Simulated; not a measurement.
# ScAs: the cost of one run

Program: an electronic-structure code. Level of theory: DFT PBE, scalar-relativistic, plane waves, PAW, unless a step names another level. These are calculated values, not measurements.

5 further runs of the same task are left out: 5 set aside as unsound or not needed.

## 1. The system as given

It takes space group Fm-3m (No. 225, cubic). Conventional cell: a = 5.484 Å, b = 5.484 Å, c = 5.484 Å, α = 90.00°, β = 90.00°, γ = 90.00°. Around Sc (site symmetry m-3m) lie 6 As at 2.74 Å. As (site symmetry m-3m) is surrounded by 6 Sc at 2.74 Å.

Structure file:

```cif
data_structure
_symmetry_space_group_name_H-M 'P 1'
_symmetry_Int_Tables_number 1
_cell_length_a 3.8778
_cell_length_b 3.8778
_cell_length_c 3.8778
_cell_angle_alpha 60.000
_cell_angle_beta 60.000
_cell_angle_gamma 60.000
_cell_volume 41.23
loop_
_atom_site_label
_atom_site_type_symbol
_atom_site_fract_x
_atom_site_fract_y
_atom_site_fract_z
_atom_site_occupancy
Sc1 Sc 0.50000 0.50000 0.50000 1
As1 As 0.00000 0.00000 0.00000 1
```

It came out lowest among 16 distinct ends of the trial cells. At a tolerance of 0.05 Å it has space group Fm-3m (No. 225).

## 2. Tight relaxation for the response runs, on the response runs' mesh and smearing

input.yaml reads:

```yaml
crystal:
  lattice:
    - [0.0, 2.7420409767, 2.7420409767]
    - [2.7420409767, 0.0, 2.7420409767]
    - [2.7420409767, 2.7420409767, 0.0]
  atoms:
    - { symbol: Sc, position: [0.5, 0.5, 0.5] }
    - { symbol: As, position: [0.0, 0.0, 0.0] }
basis:
  ecutwfc: 420
kpoints:
  mp_grid: { grid: [16, 16, 16] }
hamiltonian:
  xc: pbe
scf:
  occupations: { method: gaussian, width: 0.1 }
output:
  forces: true
  stress: true
  eigenvalues: true
relax:
  adjacent_minimum: "off"
  f_tol: 0.001
  max_steps: 60
  cell: { stress_tol: 0.01 }
```

Run with:

```sh
$ dft run input.yaml --threads 3 --pin off --max-ram 7680MiB --backend cpu --events-out ev --progress --plain --runs-dir out
```

What time and memory should one allow on 3 threads of Intel Xeon Platinum 8375C at 2.90GHz (Ice Lake), shared host?

About 5.5 s, with a peak of 0.5 GiB.
